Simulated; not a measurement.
All numbers below come from DFT PBE, scalar-relativistic, plane waves, PAW. All cells share a 420 eV cutoff and Γ-centred k meshes spaced at most about 0.3 Å⁻¹ (about 0.25 or finer for metals, 2π included). No spin polarisation.

Temperature and zero-point effects are left out.

Two forms of Pt₂F were relaxed alike.

1. Space group P6/mmm (No. 191), hexagonal, a = 4.428 Å, c = 2.638 Å. Pt is surrounded by 5 Pt at 2.56–2.64 Å and 6 F at 2.88 Å; around F lie 2 F at 2.64 Å and 12 Pt at 2.88 Å (long against covalent radii, as for large ions).

2. Space group I4/mmm (No. 139), tetragonal, a = 3.625 Å, c = 6.941 Å. Around Pt lie 1 F at 2.15 Å and 5 Pt at 2.63–2.70 Å; F has 2 Pt at 2.15 Å.

**Question.** Which would you expect to be lower, and how large is the difference?

**Answer.** Cell 2 is lower, by 64 meV/atom. Cell 1 has space group P6/mmm (No. 191), 14.9 Å³/atom and no gap on its mesh; cell 2 has space group I4/mmm (No. 139), 15.2 Å³/atom and no gap. Counting F atoms around Pt (those within 1.25 times the shortest such distance or 1.15 times the sum of covalent radii, 1.27 where that leaves under three; the shortest distance is added where it exceeds 1.18 times the sum of covalent radii), cell 1 has Pt 6 from 2.9 Å and cell 2 has Pt 1. Even the lower one lies +0.10 eV/atom against the reference forms of the elements (uncorrected), a margin that errors in the energy of the gaseous reference can exceed. Both come from invented guesses. The lowest form computed isn't among them: it has the anti-3R molybdenite type, space group R3m (No. 160), 14.0 Å³/atom and lies 120 meV/atom below the best shown.

Spin–orbit coupling, which can matter for Pt, is left out. In P6/mmm, I4/mmm an odd number of electrons in the primitive cell allows no gap without spin; a larger cell or a magnetic state could open one. A magnetic state wasn't ruled out in cells without spin, among them P6/mmm, I4/mmm. Cells relaxed within their symmetry can be saddle points. Some structure types and database cells were kept out of the candidates from the start, so a known form may be missing.
